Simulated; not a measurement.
**How far is this Al3GaAs4 from the hull?**

Level of theory: DFT PBE, scalar-relativistic, plane waves, PAW. Settings: cutoff 420 eV, Γ-centred meshes spaced at most about 0.3 Å⁻¹ (2π included), Gaussian smearing. No spin polarisation.

Formation energies are uncorrected and refer to the elements' standard structures at the same level.

All energies are static (0 K, no zero-point motion). The reference form of As is held partly by dispersion forces, which this level lacks.

The competitors are the elements and 7 reference phases of this chemical system (from databases or known types: Al3Ga, Al3GaAs4, AlAs, AlGa3, AlGaAs2, Ga3As, GaAs), relaxed at the same level; other known phases may be missing.

The candidate was reached from: Al and Ga ordered on zinc blende sites.

```cif
data_structure
_symmetry_space_group_name_H-M 'Pmm2'
_symmetry_Int_Tables_number 25
_cell_length_a 4.0552
_cell_length_b 8.1095
_cell_length_c 5.7295
_cell_angle_alpha 90.000
_cell_angle_beta 90.000
_cell_angle_gamma 90.000
_cell_volume 188.42
loop_
_atom_site_label
_atom_site_type_symbol
_atom_site_symmetry_multiplicity
_atom_site_Wyckoff_symbol
_atom_site_fract_x
_atom_site_fract_y
_atom_site_fract_z
_atom_site_occupancy
Al1 Al 1 a 0.00000 0.00000 0.00035 1
Al2 Al 2 h 0.50000 0.24973 0.50001 1
Ga1 Ga 1 b 0.00000 0.50000 0.99984 1
As1 As 2 g 0.00000 0.75080 0.74913 1
As2 As 1 c 0.50000 0.00000 0.24988 1
As3 As 1 d 0.50000 0.50000 0.25164 1
```

Task: Is it stable, and against what?

Result: Too close to call. Its formation energy is -0.451 eV/atom. The lowest competing mixture at this composition is this:

| phase | space group | source | share of atoms | ΔE_f (eV/atom) |
| --- | --- | --- | --- | --- |
| AlAs | F-43m (No. 216) | COD | 0.7500 | -0.487 |
| GaAs | F-43m (No. 216) | COD | 0.2500 | -0.352 |

The mixture lies at -0.453 eV/atom, and the candidate lies level with it within the noise. The candidate matches no cell in the subsets of the Crystallography Open Database and the Materials Project at hand. Checks: phonons real on a 2×1×1 q mesh, imaginary between its points (to 11i cm⁻¹, which can come from the interpolation).
